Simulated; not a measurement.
**LaAs (rocksalt): response to moved atoms and strain**

How does LaAs (rocksalt) push back when it is distorted? Each run changes the relaxed cell in one way.

Computed with an electronic-structure code (DFT r²SCAN, scalar-relativistic, plane waves, PAW, unless a step's input says otherwise).

1 further run of the same task is left out (set aside as unsound or not needed).

## Step 1: The structure to begin with

The structure is cubic, space group Fm-3m (No. 225). Conventional cell: a = 6.204 Å, b = 6.204 Å, c = 6.204 Å, α = 90.00°, β = 90.00°, γ = 90.00°. La (site symmetry m-3m) has 6 As at 3.10 Å as nearest neighbours. As (site symmetry m-3m) has 6 La at 3.10 Å as nearest neighbours.

Coordinates:

```
CELL_PARAMETERS angstrom
0.00000 3.10198 3.10198
3.10198 0.00000 3.10198
3.10198 3.10198 0.00000
ATOMIC_POSITIONS crystal
La 0.50000 0.50000 0.50000
As 0.00000 0.00000 0.00000
```

This cell comes from an earlier session at r²SCAN: 29.848 Å³/atom at -0.08 GPa, on a 10×10×10 mesh.

The changes: atom 2 (As) moved 0.02 Å along y; strain e3 = +0.01, atoms carried along; all atoms moved at random (σ = 0.06 Å), cell strained at random (1 %).

## Step 2: Atom 2 (As) moved 0.02 Å along y

Input file input.yaml:

```yaml
crystal:
  lattice:
    - [0.0, 3.1019802791, 3.1019802791]
    - [3.1019802791, 0.0, 3.1019802791]
    - [3.1019802791, 3.1019802791, 0.0]
  atoms:
    - { symbol: La, position: [0.5, 0.5, 0.5] }
    - { symbol: As, position: [0.0032237471, -0.0032237471, 0.0032237471] }
basis:
  ecutwfc: 500
  ecutrho_ratio: 4
kpoints:
  mp_grid: { grid: [10, 10, 10] }
hamiltonian:
  xc: r2scan
scf:
  occupations: { method: gaussian, width: 0.05 }
output:
  forces: true
  stress: true
  eigenvalues: true
  write_density: true
  write_potential: true
  elf: true
  volumetric_format: npy
```

Started as:

```sh
> dft run input.yaml --threads 2 --pin off --max-ram 3072MiB --backend cpu --events-out ev --progress --plain --runs-dir out
```

Output:

```text
Warning: RAYON_NUM_THREADS=2 ignored (pool sized by the plan → 2); use --threads N
Engine: dft, x86_64-unknown-linux-gnu
Pseudopotentials: kind: paw
Pseudopotential: La, paw, valence charge 11, recommended cutoff 500 eV (meta_gga), La.paw
Pseudopotential: As, paw, valence charge 15, recommended cutoff 500 eV (meta_gga), As.paw
Functional definition: r2SCAN
  parameter k0 = 0.174
  parameter k1 = 0.065
  parameter a1 = 4.9479
  exchange = r2scan_x(k0 = k0, k1 = k1, a1 = a1)
  correlation = r2scan_c
Crystal: 2 atoms, lattice volume = 59.696 Å³
Basis set: ecut = 500 eV, 1459 PW (Γ), exchange–correlation on 128×128×128 points (64 copies of the dense FFT grid, shifted against one another)
Bands: 17, of which v1, the nominal top of the filled ones, is band 13 counted from 1 (12 counted from 0)
Symmetry: 8 space group operations
Space group: I4mm (ITA 107), of the structure as read, at distance tolerance 3.9e-5 Å
k-points: 102 of 1000 (time reversal used)
Non-local potential: La, projectors of the file, l = 0: 3, l = 1: 2, l = 2: 2, l = 3: 3
Non-local potential: As, projectors of the file, l = 0: 2, l = 1: 2, l = 2: 3, l = 3: 1
PAW form: soft (Blöchl's): semilocal exchange-correlation on the pseudo side does not see the compensation charge
PAW frozen core: La, regenerated for the run's functional (the file was generated under x = pbe(κ = 0.804, μ = 0.2195149727645171), c = pbe(β = 0.06672455060314922))
PAW frozen core: As, regenerated for the run's functional (the file was generated under x = pbe(κ = 0.804, μ = 0.2195149727645171), c = pbe(β = 0.06672455060314922))
PAW one-centre angular grid: La, 974 points (default); XC on 160 Gauss nodes
PAW one-centre angular grid: As, 590 points (default); XC on 160 Gauss nodes
Initial density: superposition of atomic densities (neutral atoms: chi_scale 0, normalization atom), corrected by the library's trained network
Initial wavefunctions: pseudopotential atomic-orbital guess
Functional: x = r2scan, c = r2scan; τ floored in thin density (d = 2e-4 eV/Å³)
SCF iter   1: F=—  HF=-11132.925215 eV  |F-HF|=—  |Δ(HF+E_count)|=         —  Δρ=9.45e-3  dr2=1.22e-1  dr2_τ=6.48e-3  ethr=1.77e-3  ⟨swp⟩=4.1  Hψ=7273  notcnv=0
preconditioner: auto → none  [insulator: Δε(μ)=0.155 eV  Ē_g=11.962 eV  σ=0.050 eV  W_gap=0.97  n_scr=14 (ndim 8)  ℏωp=18.0 eV  f_vac=0.000  D(μ)=0.01/eV (n_scr^D=0)  ε∞_Penn≈3.3]
SCF iter   2: F=—  HF=-11132.936820 eV  |F-HF|=—  |Δ(HF+E_count)|=   1.16e-2  Δρ=3.64e-3  dr2=1.42e-2  dr2_τ=1.77e-3  ethr=4.68e-4  ⟨swp⟩=4.0  Hψ=4853  notcnv=0
SCF iter   3: F=—  HF=-11132.932425 eV  |F-HF|=—  |Δ(HF+E_count)|=   4.39e-3  Δρ=1.34e-3  dr2=7.08e-4  dr2_τ=2.59e-5  ethr=5.44e-5  ⟨swp⟩=3.9  Hψ=3669  notcnv=0
SCF iter   4: F=—  HF=-11132.932715 eV  |F-HF|=—  |Δ(HF+E_count)|=   2.89e-4  Δρ=2.60e-4  dr2=5.34e-5  dr2_τ=1.94e-6  ethr=2.72e-6  ⟨swp⟩=2.0  Hψ=2548  notcnv=0
SCF iter   5: F=—  HF=-11132.932705 eV  |F-HF|=—  |Δ(HF+E_count)|=   9.89e-6  Δρ=6.39e-5  dr2=4.04e-6  dr2_τ=3.53e-8  ethr=2.05e-7  ⟨swp⟩=2.0  Hψ=2142  notcnv=0
SCF iter   6: F=-11132.932704 eV  HF=-11132.932704 eV  |F-HF|=1.07e-8  |Δ(HF+E_count)|=   9.09e-7  Δρ=6.00e-6  dr2=1.60e-8  dr2_τ=2.04e-9  ethr=3.85e-10  ⟨swp⟩=9.1  Hψ=14269  notcnv=0
SCF 1 converged in 6 iterations: F = -11132.932704 eV  dr2 = 1.60e-8
SCF converged after 6 iterations
Free energy (F): -11132.932704 eV
Harris-Foulkes:  -11132.932704 eV  (|F-HF|=1.07e-8)
Internal energy: -11132.932629 eV  (E = F + TS)
E sigma→0 (E₀):  -11132.932666 eV
Entropy (-TS):   -0.000075 eV (-0.038 meV/atom)
Fermi energy:    9.700437 eV
--- Per-component energies (eV) ---
  E_band       = -289.203464
  E_kinetic    = 294.622170
  E_local      = -2266.642780  (includes V_loc(G=0)·N_el)
  E_nonlocal   = -576.055511
  E_hartree    = 1167.448159
  E_xc         = -207.050014
  E_vxc        = -245.141827  (∫ρ·V_xc dr)
  E_paw        = -7285.556439  (= ΣΔE_a)
  E_vpaw       = 156.824008  (= ΣTr[D̂ρ^β])
  E_aug_tail   = -0.000006  (compensation charges beyond the density's cutoff)
  E_vtau       = 12.297999  (kinetic-family band-sum trace: ∫τ·v_τ [+ j·A + Jᵃ·Aᵃ] dr)
  E_ewald      = -2258.309312
  E_core_change = -1.388895  (= ΣΔE_core)
  E_smearing   = -0.000075  (= −TS)
  E_closure    = -0.000000  (closes the sum)
  Σ components = -11132.932704   (vs F -11132.932704, Δ=0.00e0)
--- Forces (eV/Å), atoms counted from 1 ---
  atom   1  La     0.00000000     0.05007857     0.00000000
  atom   2  As     0.00000000    -0.05007721     0.00000000
  max |Σ_I F_I| component: 1.36e-6 eV/Å
--- Stress (GPa, compression-positive) ---
       -0.087130      -0.000000       0.000000
       -0.000000      -0.058558       0.000000
        0.000000       0.000000      -0.087130
  P = ⅓ Tr σ = -0.0776 GPa (-0.776 kbar)
--- Band table (eV; the first three rows and the last of 102) ---
  k-point 0: bands = ["-24.9303", "-24.9302", "-24.9189", "-24.9189", "-24.9189", "-23.6424", "-6.7668", "-6.7666", "-6.7666", "-0.6171", "9.6555", "9.6555", "9.6556", "11.5073", "11.5085", "11.5085", "12.3034"]
  k-point 1: bands = ["-24.9303", "-24.9303", "-24.9189", "-24.9188", "-24.9188", "-23.6390", "-6.8261", "-6.7693", "-6.7692", "-0.5001", "9.1596", "9.3505", "9.3529", "11.5176", "11.6385", "11.6389", "12.4245"]
  k-point 2: bands = ["-24.9304", "-24.9303", "-24.9188", "-24.9188", "-24.9187", "-23.6301", "-6.9746", "-6.7762", "-6.7761", "-0.1920", "8.2084", "8.7765", "8.7777", "11.5744", "11.9437", "11.9439", "12.5958"]
  k-point 101: bands = ["-24.9385", "-24.9300", "-24.9191", "-24.9182", "-24.9182", "-23.5861", "-7.1438", "-6.9172", "-6.9172", "-0.2603", "8.3627", "9.3255", "9.3255", "9.7388", "12.5472", "12.5763", "12.6412"]
```

It took 4.5 s on 2 threads of AMD EPYC 9R45 (Zen 5), shared host; peak memory 0.63 GiB.

This gives: volume 29.848 Å³/atom, pressure -0.08 GPa, mesh gap 0.08 eV.

Forces on the atoms, as numbers:

| atom | x (eV/Å) | y (eV/Å) | z (eV/Å) |
| --- | --- | --- | --- |
| La1 | 0.000 | 0.050 | 0.000 |
| As2 | 0.000 | -0.050 | 0.000 |

The maps below are laid out on this run's own conventional cell (a, b, c = 4.387, 4.387, 6.204 Å).

Density in a lattice plane of the grid's cell (edges 4.39 and 6.20 Å, at 0.000 of the third edge), which holds La and As.

Values in e/Å³, 12 rows by 8 columns:
```
 5.62  1.31  0.29  0.10  0.05  0.09  0.29  1.31
 0.46  0.33  0.15  0.06  0.04  0.06  0.15  0.33
 0.21  0.15  0.07  0.04  0.03  0.04  0.07  0.15
 0.75  0.43  0.10  0.04  0.04  0.04  0.10  0.43
 1.61  1.43  0.34  0.06  0.05  0.06  0.34  1.43
 1.33  1.64  0.56  0.08  0.06  0.08  0.56  1.64
 1.61  1.43  0.34  0.06  0.05  0.06  0.34  1.43
 0.75  0.43  0.10  0.04  0.04  0.04  0.10  0.43
 0.22  0.16  0.08  0.04  0.03  0.04  0.08  0.16
 0.52  0.36  0.16  0.06  0.04  0.06  0.16  0.36
 7.08  1.52  0.31  0.10  0.05  0.10  0.31  1.53
33.78  5.15  0.41  0.12  0.06  0.12  0.41  5.15
```
Columns run along the first of these edges and rows up along the second, over one cell in 8 and 12 even steps from the bottom left corner. Atoms in the plane (fractional): La at (0.00, 0.50), As at (0.00, 0.00).

ELF in the same plane.

Ten even steps from ' ' (0.02) to '@' (0.84):
```
::--**%%%%%%++::  ::++%%%%%%**--
****##%%%%##++..  ..++##%%%%##**
%%%%%%%%%%**==..  ..==**%%%%%%%%
######**++==::      ::==++**####
::::::......          ....::::::
++==::..                  ..::==
@@@@%%==..              ..==%%@@
%%@@@@%%==              ==%%@@@@
::==%%@@**..          ..**@@%%==
  ..##@@##::          ::##@@##..
::==%%@@**..          ..**@@@@==
%%@@@@%%==              ==%%@@@@
@@@@##==..              ..==%%@@
====::..                  ..::==
--::::::....          ....::::::
########**==::..  ..::==**######
%%%%%%%%%%##==..  ..==##%%%%%%%%
++**##%%%%%%++::  ::++%%%%%%##**
::::++##%%%%++::  ::++%%%%##++--
--::==##%%%%++::  ::++%%%%##==::
```
Columns run along the first of these edges and rows up along the second, over one cell in 16 and 20 even steps from the bottom left corner. Atoms in the plane (fractional): La at (0.00, 0.50), As at (0.00, 0.00).

Both are smooth fields of the valence electrons: close to the nuclei they are not physical.

Outside the cores ELF peaks at 0.75 beside As, off the lines to its neighbours, 1.3 Å from As.

## Step 3: Strain e3 = +0.01, atoms carried along

Input file input.yaml:

```yaml
crystal:
  lattice:
    - [0.0, 3.1019802791, 3.1330000819]
    - [3.1019802791, 0.0, 3.1330000819]
    - [3.1019802791, 3.1019802791, 0.0]
  atoms:
    - { symbol: La, position: [0.5, 0.5, 0.5] }
    - { symbol: As, position: [0.0, 0.0, 0.0] }
basis:
  ecutwfc: 500
  ecutrho_ratio: 4
kpoints:
  mp_grid: { grid: [10, 10, 10] }
hamiltonian:
  xc: r2scan
scf:
  occupations: { method: gaussian, width: 0.05 }
output:
  forces: true
  stress: true
  eigenvalues: true
```

Started as:

```sh
> dft run input.yaml --threads 2 --pin off --max-ram 3072MiB --backend cpu --events-out ev --progress --plain --runs-dir out
```

Output:

```text
Warning: RAYON_NUM_THREADS=2 ignored (pool sized by the plan → 2); use --threads N
[... 10 set-up lines as earlier in the session ...]
Crystal: 2 atoms, lattice volume = 60.293 Å³
Basis set: ecut = 500 eV, 1467 PW (Γ), exchange–correlation on 144×144×128 points (64 copies of the dense FFT grid, shifted against one another)
Bands: 17, of which v1, the nominal top of the filled ones, is band 13 counted from 1 (12 counted from 0)
Symmetry: 16 space group operations
Space group: I4/mmm (ITA 139), of the structure as read, at distance tolerance 3.9e-5 Å
k-points: 102 of 1000
[... 10 set-up lines as earlier in the session ...]
SCF iter   1: F=—  HF=-11132.924517 eV  |F-HF|=—  |Δ(HF+E_count)|=         —  Δρ=9.43e-3  dr2=1.23e-1  dr2_τ=6.32e-3  ethr=1.77e-3  ⟨swp⟩=4.0  Hψ=7270  notcnv=0
preconditioner: auto → none  [insulator: Δε(μ)=0.166 eV  Ē_g=11.944 eV  σ=0.050 eV  W_gap=0.98  n_scr=14 (ndim 8)  ℏωp=17.9 eV  f_vac=0.000  D(μ)=0.01/eV (n_scr^D=0)  ε∞_Penn≈3.2]
SCF iter   2: F=—  HF=-11132.934442 eV  |F-HF|=—  |Δ(HF+E_count)|=   9.92e-3  Δρ=3.68e-3  dr2=1.49e-2  dr2_τ=1.82e-3  ethr=4.73e-4  ⟨swp⟩=4.0  Hψ=4845  notcnv=0
SCF iter   3: F=—  HF=-11132.929824 eV  |F-HF|=—  |Δ(HF+E_count)|=   4.62e-3  Δρ=1.32e-3  dr2=7.01e-4  dr2_τ=2.58e-5  ethr=5.73e-5  ⟨swp⟩=3.9  Hψ=3692  notcnv=0
SCF iter   4: F=—  HF=-11132.930114 eV  |F-HF|=—  |Δ(HF+E_count)|=   2.90e-4  Δρ=2.57e-4  dr2=5.23e-5  dr2_τ=1.92e-6  ethr=2.70e-6  ⟨swp⟩=2.0  Hψ=2550  notcnv=0
SCF iter   5: F=—  HF=-11132.930105 eV  |F-HF|=—  |Δ(HF+E_count)|=   9.26e-6  Δρ=6.02e-5  dr2=3.65e-6  dr2_τ=3.13e-8  ethr=2.01e-7  ⟨swp⟩=2.0  Hψ=2142  notcnv=0
SCF iter   6: F=-11132.930104 eV  HF=-11132.930104 eV  |F-HF|=1.33e-8  |Δ(HF+E_count)|=   8.60e-7  Δρ=6.01e-6  dr2=6.35e-9  dr2_τ=2.00e-9  ethr=3.85e-10  ⟨swp⟩=5.2  Hψ=9723  notcnv=0
SCF 1 converged in 6 iterations: F = -11132.930104 eV  dr2 = 6.35e-9
SCF converged after 6 iterations
Free energy (F): -11132.930104 eV
Harris-Foulkes:  -11132.930104 eV  (|F-HF|=1.33e-8)
Internal energy: -11132.930044 eV  (E = F + TS)
E sigma→0 (E₀):  -11132.930074 eV
Entropy (-TS):   -0.000061 eV (-0.030 meV/atom)
Fermi energy:    9.586109 eV
--- Per-component energies (eV) ---
  E_band       = -292.587149
  E_kinetic    = 294.210815
  E_local      = -2278.006263  (includes V_loc(G=0)·N_el)
  E_nonlocal   = -576.040429
  E_hartree    = 1171.542685
  E_xc         = -206.871225
  E_vxc        = -244.891318  (∫ρ·V_xc dr)
  E_paw        = -7285.584840  (= ΣΔE_a)
  E_vpaw       = 156.763762  (= ΣTr[D̂ρ^β])
  E_aug_tail   = -0.000006  (compensation charges beyond the density's cutoff)
  E_vtau       = 12.292591  (kinetic-family band-sum trace: ∫τ·v_τ [+ j·A + Jᵃ·Aᵃ] dr)
  E_ewald      = -2250.791885
  E_core_change = -1.388895  (= ΣΔE_core)
  E_smearing   = -0.000061  (= −TS)
  E_closure    = 0.000000  (closes the sum)
  Σ components = -11132.930104   (vs F -11132.930104, Δ=0.00e0)
--- Forces (eV/Å), atoms counted from 1 ---
  atom   1  La     0.00000000     0.00000000    -0.00000000
  atom   2  As    -0.00000000     0.00000000     0.00000000
  max |Σ_I F_I| component: 5.92e-30 eV/Å
--- Stress (GPa, compression-positive) ---
       -0.334782       0.000000       0.000000
        0.000000      -0.334782      -0.000000
        0.000000       0.000000      -1.551395
  P = ⅓ Tr σ = -0.7403 GPa (-7.403 kbar)
--- Band table (eV; the first three rows and the last of 102) ---
  k-point 0: bands = ["-25.0544", "-25.0524", "-25.0429", "-25.0429", "-25.0410", "-23.8030", "-6.9263", "-6.9263", "-6.9260", "-0.7171", "9.5118", "9.5426", "9.5426", "11.3335", "11.4083", "11.4083", "12.1368"]
  k-point 1: bands = ["-25.0545", "-25.0524", "-25.0429", "-25.0429", "-25.0410", "-23.7998", "-6.9830", "-6.9291", "-6.9285", "-0.6034", "9.0400", "9.2230", "9.2408", "11.3844", "11.4969", "11.5333", "12.2671"]
  k-point 2: bands = ["-25.0545", "-25.0525", "-25.0429", "-25.0428", "-25.0409", "-23.7914", "-7.1249", "-6.9368", "-6.9341", "-0.3037", "8.0949", "8.6579", "8.6702", "11.4436", "11.7956", "11.8246", "12.4283"]
  k-point 101: bands = ["-25.0621", "-25.0521", "-25.0423", "-25.0423", "-25.0412", "-23.7509", "-7.2858", "-7.0666", "-7.0666", "-0.3615", "8.1791", "9.2140", "9.2140", "9.6372", "12.3888", "12.4196", "12.4705"]
```

Run time: 2.5 s. Hardware: 2 threads of AMD EPYC 9R45 (Zen 5), shared host; peak memory 0.68 GiB.

Result: volume 30.147 Å³/atom, pressure -0.74 GPa, gap on the mesh 0.09 eV.

## Step 4: All atoms moved at random (σ = 0.06 Å), cell strained at random (1 %)

Input file input.yaml:

```yaml
crystal:
  lattice:
    - [0.0285888831, 3.0441491741, 3.073873532]
    - [3.1135793491, -0.0322534889, 3.134715904]
    - [3.0770193246, 3.0684315216, 0.0043065356]
  atoms:
    - { symbol: La, position: [0.5313800606, 0.4661004218, 0.5062984723] }
    - { symbol: As, position: [-0.0313800606, 0.0338995782, -0.0062984723] }
basis:
  ecutwfc: 500
  ecutrho_ratio: 4
kpoints:
  mp_grid: { grid: [10, 10, 10] }
hamiltonian:
  xc: r2scan
scf:
  occupations: { method: gaussian, width: 0.05 }
output:
  forces: true
  stress: true
  eigenvalues: true
```

Started as:

```sh
> dft run input.yaml --threads 2 --pin off --max-ram 3072MiB --backend cpu --events-out ev --progress --plain --runs-dir out
```

Output:

```text
Warning: RAYON_NUM_THREADS=2 ignored (pool sized by the plan → 2); use --threads N
[... 10 set-up lines as earlier in the session ...]
Crystal: 2 atoms, lattice volume = 58.719 Å³
Basis set: ecut = 500 eV, 1463 PW (Γ), exchange–correlation on 128×144×128 points (64 copies of the dense FFT grid, shifted against one another)
Bands: 17, of which v1, the nominal top of the filled ones, is band 13 counted from 1 (12 counted from 0)
Symmetry: 1 space group operations
Space group: P1 (ITA 1), of the structure as read, at distance tolerance 3.9e-5 Å
k-points: 504 of 1000 (time reversal used)
[... 10 set-up lines as earlier in the session ...]
SCF iter   1: F=—  HF=-11132.764877 eV  |F-HF|=—  |Δ(HF+E_count)|=         —  Δρ=9.25e-3  dr2=1.08e-1  dr2_τ=7.52e-3  ethr=1.77e-3  ⟨swp⟩=4.1  Hψ=36731  notcnv=0
preconditioner: auto → none  [insulator: Δε(μ)=0.746 eV  Ē_g=12.015 eV  σ=0.050 eV  W_gap=1.00  n_scr=14 (ndim 8)  ℏωp=18.1 eV  f_vac=0.000  D(μ)=0.00/eV (n_scr^D=0)  ε∞_Penn≈3.3]
SCF iter   2: F=—  HF=-11132.781671 eV  |F-HF|=—  |Δ(HF+E_count)|=   1.68e-2  Δρ=3.36e-3  dr2=1.10e-2  dr2_τ=1.62e-3  ethr=4.17e-4  ⟨swp⟩=4.1  Hψ=23724  notcnv=0
SCF iter   3: F=—  HF=-11132.778297 eV  |F-HF|=—  |Δ(HF+E_count)|=   3.37e-3  Δρ=1.34e-3  dr2=6.26e-4  dr2_τ=2.82e-5  ethr=4.22e-5  ⟨swp⟩=3.9  Hψ=17906  notcnv=0
SCF iter   4: F=—  HF=-11132.778570 eV  |F-HF|=—  |Δ(HF+E_count)|=   2.73e-4  Δρ=2.59e-4  dr2=3.73e-5  dr2_τ=1.91e-6  ethr=2.41e-6  ⟨swp⟩=2.0  Hψ=12635  notcnv=0
SCF iter   5: F=—  HF=-11132.778569 eV  |F-HF|=—  |Δ(HF+E_count)|=   7.90e-7  Δρ=5.07e-5  dr2=1.81e-6  dr2_τ=5.20e-8  ethr=1.43e-7  ⟨swp⟩=3.0  Hψ=15133  notcnv=0
SCF iter   6: F=-11132.778569 eV  HF=-11132.778569 eV  |F-HF|=1.15e-8  |Δ(HF+E_count)|=   2.12e-7  Δρ=1.37e-5  dr2=8.53e-8  dr2_τ=4.74e-9  ethr=3.85e-10  ⟨swp⟩=6.2  Hψ=48138  notcnv=0
SCF 1 converged in 6 iterations: F = -11132.778569 eV  dr2 = 8.53e-8
SCF converged after 6 iterations
Free energy (F): -11132.778569 eV
Harris-Foulkes:  -11132.778569 eV  (|F-HF|=1.15e-8)
Internal energy: -11132.778569 eV  (E = F + TS)
E sigma→0 (E₀):  -11132.778569 eV
Fermi energy:    9.975930 eV
--- Per-component energies (eV) ---
  E_band       = -283.868482
  E_kinetic    = 296.121160
  E_local      = -2262.237778  (includes V_loc(G=0)·N_el)
  E_nonlocal   = -576.143602
  E_hartree    = 1167.432932
  E_xc         = -207.633509
  E_vxc        = -246.009885  (∫ρ·V_xc dr)
  E_paw        = -7285.393090  (= ΣΔE_a)
  E_vpaw       = 157.174276  (= ΣTr[D̂ρ^β])
  E_aug_tail   = -0.000007  (compensation charges beyond the density's cutoff)
  E_vtau       = 12.354962  (kinetic-family band-sum trace: ∫τ·v_τ [+ j·A + Jᵃ·Aᵃ] dr)
  E_ewald      = -2263.535779
  E_core_change = -1.388895  (= ΣΔE_core)
  E_smearing   = -0.000000  (= −TS)
  E_closure    = 0.000000  (closes the sum)
  Σ components = -11132.778569   (vs F -11132.778569, Δ=0.00e0)
--- Forces (eV/Å), atoms counted from 1 ---
  atom   1  La     0.57964649    -0.95626067     0.07901595
  atom   2  As    -0.57961100     0.95619435    -0.07899690
  max |Σ_I F_I| component: 6.63e-5 eV/Å
--- Stress (GPa, compression-positive) ---
        2.665357       0.959290      -0.707607
        0.959290       4.999953       0.614514
       -0.707607       0.614514      -0.302860
  P = ⅓ Tr σ = 2.4542 GPa (24.542 kbar)
--- Band table (eV; the first three rows and the last of 504) ---
  k-point 0: bands = ["-24.7529", "-24.7492", "-24.7426", "-24.7363", "-24.7352", "-23.3475", "-6.5204", "-6.4966", "-6.4745", "-0.4356", "9.4620", "9.6096", "9.6279", "11.7239", "11.8534", "12.0441", "12.5830"]
  k-point 1: bands = ["-24.7530", "-24.7495", "-24.7426", "-24.7362", "-24.7351", "-23.3433", "-6.5776", "-6.5023", "-6.4855", "-0.3114", "8.9795", "9.3537", "9.6092", "11.6576", "11.8627", "12.0191", "12.7046"]
  k-point 2: bands = ["-24.7530", "-24.7503", "-24.7425", "-24.7362", "-24.7350", "-23.3323", "-6.7415", "-6.5106", "-6.4976", "0.0130", "8.1817", "8.8795", "9.1510", "11.6650", "12.0830", "12.2144", "12.8617"]
  k-point 503: bands = ["-24.7533", "-24.7522", "-24.7423", "-24.7361", "-24.7346", "-23.3036", "-7.1312", "-6.5274", "-6.5234", "0.8944", "6.6238", "8.0220", "8.1731", "12.4242", "12.7161", "12.7408", "12.9507"]
```

It took 17 s on 2 threads of AMD EPYC 9R45 (Zen 5), shared host; peak memory 1.1 GiB.

In short: volume 29.360 Å³/atom, pressure 2.45 GPa, gap on the mesh 0.70 eV.

Forces on the atoms, as numbers:

| atom | x (eV/Å) | y (eV/Å) | z (eV/Å) |
| --- | --- | --- | --- |
| La1 | 0.580 | -0.956 | 0.079 |
| As2 | -0.580 | 0.956 | -0.079 |

## Step 5: Results

| change | change of free energy (meV/atom) | largest force (eV/Å) | largest change of stress (GPa) |
| --- | --- | --- | --- |
| atom 2 (As) moved 0.02 Å along y | 0.25 | 0.050 | 0.02 |
| strain e3 = +0.01, atoms carried along | 1.55 | 0.000 | 1.47 |
| all atoms moved at random (σ = 0.06 Å), cell strained at random (1 %) | 77.32 | 1.121 | 5.08 |

Moving atom 2 by 0.02 Å meets a restoring force of 0.050 eV/Å along the move, a force constant of about 2.5 eV/Å². The strain e3 = +0.01 changes that stress component by -1.47 GPa (compression positive), a ratio of 147 GPa; that is a secant over a finite strain with the atoms carried along, not the elastic constant. No change lowers the energy by more than 0.5 meV/atom; other distortions weren't tried.
